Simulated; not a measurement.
# ThSb in the zincblende structure

Level of theory: DFT, PBE, scalar-relativistic, no spin polarisation; plane waves to 420 eV with PAW datasets, 8×8×8 k-mesh, Gaussian smearing of 0.05 eV; PAW files: the program's generated set soft_2.

```
Th Sb
1.0
     0.00000    3.54156    3.54156
     3.54156    0.00000    3.54156
     3.54156    3.54156    0.00000
Th Sb
1 1
Direct
  0.00000 0.00000 0.00000
  0.25000 0.25000 0.25000
```

The start was a prototype's sites filled with these elements. The Crystallography Open Database lists the compound in space group Fm-3m (rock salt), so this is a trial structure.

The cell above was scaled in volume, its shape and atoms being fixed by the lattice's symmetry. Energies are counted from the cell above.

The cell is relaxed to zero pressure at this level.

```json
{"V (Å³/atom)": "41.977", "ΔE (meV/atom)": "21.52", "P from the stress (GPa)": "2.97"}
{"V (Å³/atom)": "42.644", "ΔE (meV/atom)": "11.06", "P from the stress (GPa)": "2.08"}
{"V (Å³/atom)": "43.532", "ΔE (meV/atom)": "2.65", "P from the stress (GPa)": "0.98"}
{"V (Å³/atom)": "44.421", "ΔE (meV/atom)": "0.00", "P from the stress (GPa)": "0.00"}
{"V (Å³/atom)": "45.309", "ΔE (meV/atom)": "2.52", "P from the stress (GPa)": "-0.89"}
{"V (Å³/atom)": "46.197", "ΔE (meV/atom)": "9.70", "P from the stress (GPa)": "-1.68"}
{"V (Å³/atom)": "47.530", "ΔE (meV/atom)": "28.20", "P from the stress (GPa)": "-2.73"}
{"V (Å³/atom)": "48.863", "ΔE (meV/atom)": "54.77", "P from the stress (GPa)": "-3.63"}
```

Problem. Do the energies and the pressures agree? Compare −ΔE/ΔV between neighbouring points (1 meV/Å³ = 0.1602 GPa) with the mean of their pressures.

Solution. 
| interval (Å³/atom) | −ΔE/ΔV (GPa) | mean P (GPa) |
| --- | --- | --- |
| 41.98 to 42.64 | 2.5 | 2.5 |
| 42.64 to 43.53 | 1.5 | 1.5 |
| 43.53 to 44.42 | 0.5 | 0.5 |
| 44.42 to 45.31 | -0.5 | -0.4 |
| 45.31 to 46.20 | -1.3 | -1.3 |
| 46.20 to 47.53 | -2.2 | -2.2 |
| 47.53 to 48.86 | -3.2 | -3.2 |
They differ by 0.02 GPa at most.

Problem. What do the two routes give for V0, B0 and B0′?

Solution. A third-order Birch–Murnaghan fit of the energies: V0 = 44.42 Å³/atom, B0 = 47 GPa, B0′ = 4.3. A polynomial of P in ln V, with B = −dP/d ln V at P = 0: V0 = 44.42 Å³/atom, B0 = 47 GPa, B0′ = 4.3.

B0·V0 = 46.6 GPa × 44.42 Å³ = 12.93 eV/atom sets the scale: near the minimum ΔE ≈ ½ B0 V0 x², with x = V/V0 − 1, and a pressure of 0.5 GPa squeezes the volume by about 1 %. At the ends of the curve: x = −5.5 % predicts 19.5 meV/atom and the run gives 21.5; x = +10.0 % predicts 64.8 meV/atom and the run gives 54.8. The curve is steeper than the parabola on the compressed side and flatter on the expanded side: the bulk modulus rises with pressure.

For elements this heavy, spin–orbit coupling would shift levels and gaps; it isn't included here. The cell is a metal with an odd number of electrons, and spin polarisation wasn't tried.

Timing: 8 of the runs behind this (PBE single point; inputs of 2 atoms) took 2.9 to 23 s of wall time each (median 3 s), on 2 threads of Arm Neoverse V1. Launch command: `dft run input.yaml --threads 2 --pin off --max-ram 3072MiB --backend cpu --events-out ev --progress --plain --runs-dir out`. The hosts were shared, so the times are rough. The program was a development build.
